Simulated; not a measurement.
A trial cell of Al₃V₂N₅, before relaxation:

```xyz
10
Lattice="3.1114 0.0000 0.0000 -1.5557 2.6946 0.0000 0.0000 0.0000 15.0306" Properties=species:S:1:pos:R:3 pbc="T T T"
Al    1.5557    0.8982   13.5275
Al    1.5557    0.8982    1.5031
Al    1.5557    0.8982    7.5153
V     1.5557    0.8982    4.5092
V     1.5557    0.8982   10.5214
N     0.0000    1.7964    0.0000
N     0.0000    1.7964    3.0061
N     0.0000    1.7964    6.0122
N     0.0000    1.7964    9.0183
N     0.0000    1.7964   12.0244
```

The calculation used DFT PBE, scalar-relativistic, plane waves, PAW. Cutoff 420 eV, Gaussian smearing, Γ-centred meshes. Cell and atoms relax first on a coarse mesh and then on a finer one. In between, the cell is made exact in the group found at 0.06 Å. In metals the finer mesh still leaves noise of several meV/atom or more. The steps can't lower the symmetry of their start. Collinear spin, starting moments V 2.0 (×2) μB; they died out on the coarse mesh, so the last step has no spin.

A guess keeps its type if space group and coordination stay and the shape of the cell changes little (axis ratios within about 15 %, angles within 6°); the volume may change.

Task: Will the relaxed cell still be of the starting type?

Result: It keeps its type. The symmetry stays P-6m2 (No. 187). The volume per atom shrinks by 30.0 %, from 12.6 to 8.8 Å³. The shortest distance goes from 2.34 Å (Al–N and V–N) to 2.06 Å (Al–N). The ratio c/a of the conventional cell changes by a factor of 0.96. Counting neighbours within 15 % of an atom's shortest distance, the start has Al 6, N 6, V 6 and the end Al 6, N 6, V 6.

Formation energies are uncorrected and refer to the elements' standard structures at the same level (N₂ as a molecule).

Task: At what energy does it end?

Result: −0.79 eV/atom. Whether it is stable depends on the other phases of the system, which aren't compared here.

The last run used an 18×18×4 mesh (in the run's order of axes) for its 10-atom cell and Gaussian smearing of 0.10 eV. Trial moments died out on the coarse mesh, so the last step has no spin; another magnetic start might hold. A structure relaxed within its symmetry needn't be a true minimum.

Wall-clock times with 10 atoms in the input, where recorded: PBE single point, 29 s; PBE cell relaxation (3 runs), 25 s to 4.6 min each. They ran on one thread of AMD EPYC (Zen 3). Launch command: `dft run input.yaml --threads 1 --pin off --max-ram 2560MiB --backend cpu --events-out ev --progress --plain --runs-dir out`. This isn't a like-for-like benchmark. The hosts were shared, so the times are rough. The program was a development build.
